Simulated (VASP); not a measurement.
Here is a VASP 6.6.1 calculation.

Contents of INCAR:

```
PREC = Accurate ; ENCUT = 400
EDIFF = 1E-6 ; ISMEAR = 0
SIGMA = 0.01 ; LREAL = F
LASPH = T ; NELM = 100
ALGO = Normal ; ISIF = 2
LWAVE = F ; LCHARG = F
GGA = RP ; NBANDS = 27
ISYM = 0
```

The input KPOINTS:

```
Automatic mesh
0
Gamma
  1 1 1
```

The input POSCAR:

```
HC                                      
1.0
   15.1466940185      0.0000000000      0.0000000000
    0.0000000000     15.6466940185      0.0000000000
    0.0000000000      0.0000000000     16.1466940185
  C               H             
     6     6
Selective dynamics
Direct
     0.5018848714000015    0.4736544040000013    0.5808117775999975   F   F   F
     0.4658197649500168    0.4228481361864411    0.5182504631524876   T   T   T
     0.4639486992684372    0.4526338339663813    0.4366904236038758   T   T   T
     0.4981444609727536    0.5332304708598765    0.4177611761409650   T   T   T
     0.5341627608898138    0.5840597361711949    0.4803688528373751   T   T   T
     0.5360231474458309    0.5542513494561472    0.5619212810894376   T   T   T
     0.5033570474463344    0.4503615733557830    0.6445368563475976   T   T   T
     0.4391396001546097    0.3599006675379799    0.5332827760485980   T   T   T
     0.4357789163798990    0.4129652503801257    0.3877633495857581   T   T   T
     0.4967165554466729    0.5564974772449541    0.3540351687533064   T   T   T
     0.5608342813136636    0.6470337065578786    0.4655504070819678   T   T   T
     0.5641067185272426    0.5938047216224530    0.6110138015694228   T   T   T
```

Potentials or basis: VASP PAW PBE potentials, release 64 (C, H).

The run is started by

```bash
$ cat potpaw_PBE.64/C/POTCAR potpaw_PBE.64/H/POTCAR > POTCAR
$ mpirun -np 4 vasp_gam > vasp.out
```

(1) Estimate the gap between the frontier levels.

(2) What does it give for the largest force?

## Answers

(1) 5.11 eV.

(2) 0.272 eV/Å.

Caveat: the PAW data sets were made with another functional, which shifts forces and pressure a little.

Time and hardware: the RPBE single point behind this (12 atoms in its input) took 1.7 min of wall time on 4 MPI ranks of Intel Xeon Platinum 8559C (Emerald Rapids). The host was shared, so the time is rough.
